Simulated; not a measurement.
Theory: DFT PBE, scalar-relativistic, plane waves, PAW. Settings: cutoff 420 eV, Γ-centred meshes spaced at most about 0.3 Å⁻¹, and about 0.25 Å⁻¹ or finer for metals (2π included), Gaussian smearing. Spin is collinear in cells that carry moments; the others ran without spin or lost their moments.

Temperature and zero-point effects are left out.

Two relaxed structures of CdAgF₄:

1. (parallel moments up to 0.5 μB)

Space group P4/mmm (No. 123). a = 3.886 Å, b = 3.886 Å, c = 5.454 Å, α = 90.00°, β = 90.00°, γ = 90.00°
```csv
atom,site,symmetry,x,y,z
Cd,1a,4/mmm,0.0000,0.0000,0.0000
Ag,1d,4/mmm,0.5000,0.5000,0.5000
F,4i,2mm.,0.5000,0.0000,0.7505
```

2. (no moments)

Space group P4/mmm (No. 123). a = 4.179 Å, b = 4.179 Å, c = 6.548 Å, α = 90.00°, β = 90.00°, γ = 90.00°
```tsv
atom	site	symmetry	x	y	z
Cd	1a	4/mmm	0.0000	0.0000	0.0000
Ag	1d	4/mmm	0.5000	0.5000	0.5000
F	2g	4mm	0.0000	0.0000	0.6746
F	2f	mmm.	0.5000	0.0000	0.0000
```

Question: Which is lower in energy, and by how much?

Answer: Cell 1 is lower, by 0.39 eV/atom. Cell 1 has Cd and Ag ordered on fluorite sites, space group P4/mmm (No. 123), 13.7 Å³/atom and no gap on its mesh; cell 2 has space group P4/mmm (No. 123), 19.1 Å³/atom and no gap. Counting F atoms around Ag and Cd (those within 1.25 times the shortest such distance or 1.15 times the sum of covalent radii; a plus sign parts nearer from farther groups; the shortest distance is added where it is long for a bond), cell 1 has Cd 8 from 2.4 Å, Ag 8 and cell 2 has Cd 6, Ag 8+8 from 3.2 Å. Their magnetic states differ too, which can make part of the margin. The denser one is the lower, and pressure would at first widen the difference. Both come from invented guesses.

In P4/mmm at 19.1 Å³/atom an odd number of electrons in the primitive cell allows no gap without spin; a larger cell or a magnetic state could open one. A magnetic state wasn't ruled out in cells without spin, among them P4/mmm at 19.1 Å³/atom. The magnetic state reached may not be the lowest. Cells relaxed within their symmetry can be saddle points. Some types were kept out of the candidates beforehand, so the set may lack a known form.
